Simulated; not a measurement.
input.yaml

```yaml
crystal:
  lattice:
    - [0.0, 2.6568089289, 2.6568089289]
    - [2.6568089289, 0.0, 2.6568089289]
    - [2.6568089289, 2.6568089289, 0.0]
  atoms:
    - { symbol: V, position: [0.125, 0.125, 0.125] }
    - { symbol: V, position: [0.875, 0.875, 0.875] }
hamiltonian:
  xc: pbe
  pseudopotentials:
    kind: paw
    paw:
      V: "pseudopotentials/V.paw"
basis:
  ecutwfc: 420
  fft_grid_basis: typed
kpoints:
  mp_grid: { grid: [17, 17, 17], shift: [0, 0, 0] }
magnetization:
  spin_polarized: false
scf:
  occupations: { method: fermi_dirac, width: 0.1 }
```

and its output:

```
Engine: dft, x86_64-unknown-linux-gnu
Pseudopotentials: kind: paw
Pseudopotential: V, paw, valence charge 13, recommended cutoff 420 eV (normal) 
Functional definition: PBE
  parameter kappa = 0.804
  parameter beta = 0.06672455060314922
  exchange = pbe_x(kappa = kappa, mu = beta*pi^2/3)
  correlation = pbe_c(beta = beta)
Crystal: 2 atoms, lattice volume = 37.507 Å³
Basis set: ecut = 420 eV, 725 PW (Γ)
Bands: 17, of which v1, the nominal top of the filled ones, is band 13 counted from 1 (12 counted from 0)
Symmetry: 48 space group operations
Space group: Fd-3m (ITA 227), of the structure as read, at distance tolerance 3.3e-5 Å
k-points: 165 of 4913
Non-local potential: V, projectors of the file, l = 0: 3, l = 1: 2, l = 2: 3, l = 3: 1
PAW form: soft (Blöchl's): semilocal exchange-correlation on the pseudo side does not see the compensation charge
PAW one-centre angular grid: V, 590 points (default); XC on 64 Gauss nodes
Initial density: superposition of atomic densities (neutral atoms: chi_scale 0, normalization atom), corrected by the library's trained network
Initial wavefunctions: pseudopotential atomic-orbital guess
Functional: x = pbe(κ = 0.804, μ = 0.2195149727645171), c = pbe(β = 0.06672455060314922)
SCF iter   1: F=—  HF=-5820.109970 eV  |F-HF|=—  |Δ(HF+E_count)|=         —  Δρ=9.56e-3  dr2=2.61e-2  ethr=1.77e-3  ⟨swp⟩=3.1  Hψ=11152  notcnv=0
SCF iter   2: F=—  HF=-5820.109207 eV  |F-HF|=—  |Δ(HF+E_count)|=   7.63e-4  Δρ=5.80e-3  dr2=1.11e-2  ethr=1.00e-4  ⟨swp⟩=1.0  Hψ=4125  notcnv=0
SCF iter   3: F=—  HF=-5820.109092 eV  |F-HF|=—  |Δ(HF+E_count)|=   1.14e-4  Δρ=9.84e-4  dr2=5.68e-4  ethr=4.26e-5  ⟨swp⟩=1.7  Hψ=3081  notcnv=0
SCF iter   4: F=—  HF=-5820.109063 eV  |F-HF|=—  |Δ(HF+E_count)|=   2.98e-5  Δρ=3.30e-4  dr2=2.62e-5  ethr=2.18e-6  ⟨swp⟩=2.1  Hψ=3390  notcnv=0
SCF iter   5: F=—  HF=-5820.109073 eV  |F-HF|=—  |Δ(HF+E_count)|=   1.07e-5  Δρ=1.00e-4  dr2=2.54e-6  ethr=1.01e-7  ⟨swp⟩=2.7  Hψ=4491  notcnv=0
SCF iter   6: F=—  HF=-5820.109075 eV  |F-HF|=—  |Δ(HF+E_count)|=   1.17e-6  Δρ=2.73e-5  dr2=1.91e-7  ethr=9.75e-9  ⟨swp⟩=2.1  Hψ=4057  notcnv=0
SCF iter   7: F=-5820.109075 eV  HF=-5820.109075 eV  |F-HF|=6.52e-10  |Δ(HF+E_count)|=   2.19e-8  Δρ=4.11e-6  dr2=5.62e-9  ethr=3.85e-10  ⟨swp⟩=2.0  Hψ=5700  notcnv=0
SCF 1 converged in 7 iterations: F = -5820.109075 eV  dr2 = 5.62e-9
SCF converged after 7 iterations
Free energy (F): -5820.109075 eV
Harris-Foulkes:  -5820.109075 eV  (|F-HF|=6.52e-10)
Internal energy: -5819.938782 eV  (E = F + TS)
E sigma→0 (E₀):  -5820.023928 eV
Entropy (-TS):   -0.170292 eV (-85.146 meV/atom)
Fermi energy:    11.038430 eV
--- Per-component energies (eV) ---
  E_band       = -426.564181
  E_kinetic    = 673.421942
  E_local      = -2627.718980  (includes V_loc(G=0)·N_el)
  E_nonlocal   = -78.578612
  E_hartree    = 1169.686545
  E_xc         = -256.937963
  E_vxc        = -325.474869  (∫ρ·V_xc dr)
  E_paw        = -2232.756943  (= ΣΔE_a)
  E_vpaw       = -407.583379  (= ΣTr[D̂ρ^β])
  E_aug_tail   = 0.000506  (compensation charges beyond the density's cutoff)
  E_ewald      = -2467.055277
  E_smearing   = -0.170292  (= −TS)
  E_closure    = 0.000000  (closes the sum)
  Σ components = -5820.109075   (vs F -5820.109075, Δ=0.00e0)
```

The run behind this (2 atoms in its input) needed 8.1 s of wall time on one thread (processor not recorded). The program was a development build.
